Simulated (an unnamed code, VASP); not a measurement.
**Two plane-wave programs on H2CO2**

```
H C O
1.0
     7.26848    0.00000    0.00000
     0.00000    7.26848    0.00000
     0.00000    0.00000    7.26848
H C O
8 4 8
Direct
  0.07274 0.45644 0.58222
  0.16603 0.47514 0.62025
  0.65094 0.38945 0.93278
  0.68427 0.31030 0.87710
  0.79802 0.24297 0.43782
  0.76539 0.18580 0.35941
  0.92369 0.75399 0.90197
  0.92851 0.65218 0.91087
  0.59207 0.87863 0.59854
  0.09814 0.84922 0.48646
  0.04827 0.21315 0.93668
  0.32575 0.75076 0.98378
  0.59483 0.94253 0.74518
  0.59014 0.81435 0.45253
  0.97827 0.83157 0.38281
  0.21764 0.86605 0.59124
  0.99586 0.12930 0.81090
  0.09950 0.29809 0.06177
  0.37397 0.62072 0.90425
  0.27773 0.88052 0.06354
```

Alike in both runs: functional r2SCAN; dispersion D3(BJ); k mesh 1 × 1 × 1; occupations fermi-dirac, width 0.05 eV; no spin polarisation.

The unnamed code relaxed the structure, and its values are those at the end. VASP's run is a single point on that final structure, the one shown.

```csv
,VASP,unnamed code
version,VASP 6.6.1,unnamed code
potentials or method,"VASP PAW PBE potentials, release 64 (H, C, O)","scalar-relativistic, plane waves, PAW"
plane-wave cutoff (eV),520,500
valence electrons in the cell,72,72
```

|  | VASP | unnamed code | unnamed code less VASP |
| --- | --- | --- | --- |
| rms of the force components (eV/Å) | 0.265 | 0.045 | -0.2196 |
| dispersion energy (meV/atom) | -16.3 | -16.3 | 0.00 |

One of these differences is far larger than is usual between the two programs; its cause wasn't traced. The unnamed code warned: «dispersion_damping_borrowed».

Caveats: the standard files for N, O and F lose accuracy on very short bonds; the PAW data sets were made with another functional, which shifts forces and pressure a little (VASP). r2SCAN opens gaps a little over a GGA but as a rule still falls short of measured ones.

Cost of the runs:

|  | unnamed code | VASP |
| --- | --- | --- |
| wall time | 131 s | not given |
| run on | 1 thread | 1 core |
| processor | Arm Neoverse V2 | Intel Xeon 6975P-C (Granite Rapids) |
| launch command | `dft run input.yaml --threads 1 --pin off --max-ram 3072MiB --backend cpu --events-out ev --progress --plain --runs-dir out` | `mpirun -np 1 vasp_gam > vasp.out` |

Each run was timed once on a shared host, so it is rough. The unnamed code's time covers its whole relaxation, of 9 steps. The unnamed code was a development build.
